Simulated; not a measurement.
Geometry optimisation: input, command and trajectory.

```yaml
crystal:
  lattice:
    - [5.4158257686, 0.0, 0.0]
    - [0.0, 6.0050937213, 0.0]
    - [0.0, 0.0, 3.1621024909]
  atoms:
    - { symbol: Mg, position: [0.278, 0.362, 0.0] }
    - { symbol: Mg, position: [0.722, 0.638, 0.0] }
    - { symbol: Mg, position: [0.778, 0.138, 0.5] }
    - { symbol: Mg, position: [0.222, 0.862, 0.5] }
    - { symbol: F, position: [0.0, 0.0, 0.0] }
    - { symbol: F, position: [0.5, 0.5, 0.5] }
basis:
  ecutwfc: 420
kpoints:
  mp_grid: { grid: [4, 4, 6] }
hamiltonian:
  xc: pbe
scf:
  occupations: { method: gaussian, width: 0.1 }
  lower_state_search: "off"
output:
  forces: true
  stress: true
  eigenvalues: true
relax:
  adjacent_minimum: "off"
  f_tol: 0.04
  max_steps: 70
  cell: { stress_tol: 0.4 }
```

```bash
dft run input.yaml --threads 1 --pin off --max-ram 2560MiB --backend cpu --events-out ev --progress --plain --runs-dir out
```

All numbers below come from DFT PBE, scalar-relativistic, plane waves, PAW.

Of 14 frames 10 are shown, positions in Å and forces in eV/Å; the SCF threshold varies from step to step. Steps run on the plane waves of an earlier cell, with a Pulay correction in the pressure. The basis is chosen afresh for the last frame, the zero of the energies, and at times for earlier ones too; energy and pressure step there, also at an unchanged geometry. Here that happened at steps 6 (-9 meV/atom, 0.7 GPa), 10 (-2 meV/atom, 0.1 GPa), 14 (-2 meV/atom, 0.1 GPa); the frames before carry an error of that size.

```xyz
6
Lattice="5.4158 0.0000 0.0000 0.0000 6.0051 0.0000 0.0000 0.0000 3.1621" Properties=species:S:1:pos:R:3:forces:R:3 pbc="T T T" step=1 free_energy_over_end_meV_per_atom=113.70 pressure_GPa=3.47
Mg    1.5056    2.1738    0.0000   -0.8117   -0.2728    0.0000
Mg    3.9102    3.8312    0.0000    0.8117    0.2728    0.0000
Mg    4.2135    0.8287    1.5811   -0.8117    0.2728    0.0000
Mg    1.2023    5.1764    1.5811    0.8117   -0.2728    0.0000
F     0.0000    0.0000    0.0000    0.0000    0.0000    0.0000
F     2.7079    3.0025    1.5811    0.0000    0.0000    0.0000
6
Lattice="5.2685 0.0000 0.0000 0.0000 6.2977 0.0000 0.0000 0.0000 3.1013" Properties=species:S:1:pos:R:3:forces:R:3 pbc="T T T" step=2 free_energy_over_end_meV_per_atom=46.76 pressure_GPa=2.10
Mg    1.3489    2.3069    0.0000   -0.4086   -0.0884    0.0000
Mg    3.9196    3.9909    0.0000    0.4086    0.0884    0.0000
Mg    3.9831    0.8420    1.5507   -0.4086    0.0884    0.0000
Mg    1.2854    5.4557    1.5507    0.4086   -0.0884    0.0000
F     0.0000    0.0000    0.0000    0.0000    0.0000    0.0000
F     2.6343    3.1489    1.5507    0.0000    0.0000    0.0000
6
Lattice="5.1461 0.0000 0.0000 0.0000 6.7371 0.0000 0.0000 0.0000 3.0591" Properties=species:S:1:pos:R:3:forces:R:3 pbc="T T T" step=4 free_energy_over_end_meV_per_atom=20.39 pressure_GPa=-0.14
Mg    1.2348    2.4838    0.0000    0.0173   -0.0290    0.0000
Mg    3.9113    4.2534    0.0000   -0.0173    0.0290    0.0000
Mg    3.8078    0.8848    1.5295    0.0173    0.0290    0.0000
Mg    1.3383    5.8523    1.5295   -0.0173   -0.0290    0.0000
F     0.0000    0.0000    0.0000    0.0000    0.0000    0.0000
F     2.5730    3.3686    1.5295    0.0000    0.0000    0.0000
6
Lattice="5.0808 0.0000 0.0000 0.0000 6.7805 0.0000 0.0000 0.0000 3.0648" Properties=species:S:1:pos:R:3:forces:R:3 pbc="T T T" step=5 free_energy_over_end_meV_per_atom=19.76 pressure_GPa=-0.04
Mg    1.2251    2.4773    0.0000    0.0046   -0.0095    0.0000
Mg    3.8557    4.3032    0.0000   -0.0046    0.0095    0.0000
Mg    3.7655    0.9130    1.5324    0.0046    0.0095    0.0000
Mg    1.3153    5.8676    1.5324   -0.0046   -0.0095    0.0000
F     0.0000    0.0000    0.0000    0.0000    0.0000    0.0000
F     2.5404    3.3903    1.5324    0.0000    0.0000    0.0000
6
Lattice="5.0445 0.0000 0.0000 0.0000 6.9641 0.0000 0.0000 0.0000 3.0562" Properties=species:S:1:pos:R:3:forces:R:3 pbc="T T T" step=7 free_energy_over_end_meV_per_atom=7.21 pressure_GPa=0.02
Mg    1.2247    2.5258    0.0000    0.0249    0.0373    0.0000
Mg    3.8197    4.4383    0.0000   -0.0249   -0.0373    0.0000
Mg    3.7470    0.9563    1.5281    0.0249   -0.0373    0.0000
Mg    1.2975    6.0079    1.5281   -0.0249    0.0373    0.0000
F     0.0000    0.0000    0.0000    0.0000    0.0000    0.0000
F     2.5222    3.4821    1.5281    0.0000    0.0000    0.0000
6
Lattice="4.9551 0.0000 0.0000 0.0000 7.2043 0.0000 0.0000 0.0000 3.0439" Properties=species:S:1:pos:R:3:forces:R:3 pbc="T T T" step=8 free_energy_over_end_meV_per_atom=6.05 pressure_GPa=-0.16
Mg    1.2047    2.6332    0.0000    0.0453   -0.0119    0.0000
Mg    3.7504    4.5711    0.0000   -0.0453    0.0119    0.0000
Mg    3.6823    0.9690    1.5219    0.0453    0.0119    0.0000
Mg    1.2729    6.2354    1.5219   -0.0453   -0.0119    0.0000
F     0.0000    0.0000    0.0000    0.0000    0.0000    0.0000
F     2.4776    3.6022    1.5219    0.0000    0.0000    0.0000
6
Lattice="4.9930 0.0000 0.0000 0.0000 7.1876 0.0000 0.0000 0.0000 3.0183" Properties=species:S:1:pos:R:3:forces:R:3 pbc="T T T" step=10 free_energy_over_end_meV_per_atom=3.46 pressure_GPa=0.20
Mg    1.2274    2.6217    0.0000   -0.0096   -0.0107    0.0000
Mg    3.7657    4.5659    0.0000    0.0096    0.0107    0.0000
Mg    3.7239    0.9721    1.5092   -0.0096    0.0107    0.0000
Mg    1.2692    6.2155    1.5092    0.0096   -0.0107    0.0000
F     0.0000    0.0000    0.0000    0.0000    0.0000    0.0000
F     2.4965    3.5938    1.5092    0.0000    0.0000    0.0000
6
Lattice="4.9275 0.0000 0.0000 0.0000 7.3546 0.0000 0.0000 0.0000 3.0109" Properties=species:S:1:pos:R:3:forces:R:3 pbc="T T T" step=11 free_energy_over_end_meV_per_atom=2.66 pressure_GPa=0.11
Mg    1.2217    2.6704    0.0000    0.0006   -0.0011    0.0000
Mg    3.7058    4.6842    0.0000   -0.0006    0.0011    0.0000
Mg    3.6855    1.0069    1.5055    0.0006    0.0011    0.0000
Mg    1.2420    6.3478    1.5055   -0.0006   -0.0011    0.0000
F     0.0000    0.0000    0.0000    0.0000    0.0000    0.0000
F     2.4637    3.6773    1.5055    0.0000    0.0000    0.0000
6
Lattice="4.8876 0.0000 0.0000 0.0000 7.6770 0.0000 0.0000 0.0000 2.9591" Properties=species:S:1:pos:R:3:forces:R:3 pbc="T T T" step=13 free_energy_over_end_meV_per_atom=2.47 pressure_GPa=-0.01
Mg    1.2393    2.7682    0.0000    0.0208   -0.0088    0.0000
Mg    3.6483    4.9088    0.0000   -0.0208    0.0088    0.0000
Mg    3.6831    1.0703    1.4796    0.0208    0.0088    0.0000
Mg    1.2045    6.6068    1.4796   -0.0208   -0.0088    0.0000
F     0.0000    0.0000    0.0000    0.0000    0.0000    0.0000
F     2.4438    3.8385    1.4796    0.0000    0.0000    0.0000
6
Lattice="4.8876 0.0000 0.0000 0.0000 7.6770 0.0000 0.0000 0.0000 2.9591" Properties=species:S:1:pos:R:3:forces:R:3 pbc="T T T" step=14 free_energy_over_end_meV_per_atom=0.00 pressure_GPa=0.13
Mg    1.2393    2.7682    0.0000    0.0208   -0.0085    0.0000
Mg    3.6483    4.9088    0.0000   -0.0208    0.0085    0.0000
Mg    3.6831    1.0703    1.4796    0.0208    0.0085    0.0000
Mg    1.2045    6.6068    1.4796   -0.0208   -0.0085    0.0000
F     0.0000    0.0000    0.0000    0.0000    0.0000    0.0000
F     2.4438    3.8385    1.4796    0.0000    0.0000    0.0000
```

The start puts this composition into another compound's structure type, which needn't suit it. At the end the space group is Pnnm (tolerance 0.05 Å).

It took 100 s on 1 thread of Arm Neoverse V1 (shared host), peak memory 0.4 GiB.

The k mesh is coarse. Spin polarisation was left out, and a magnetic state may lie lower.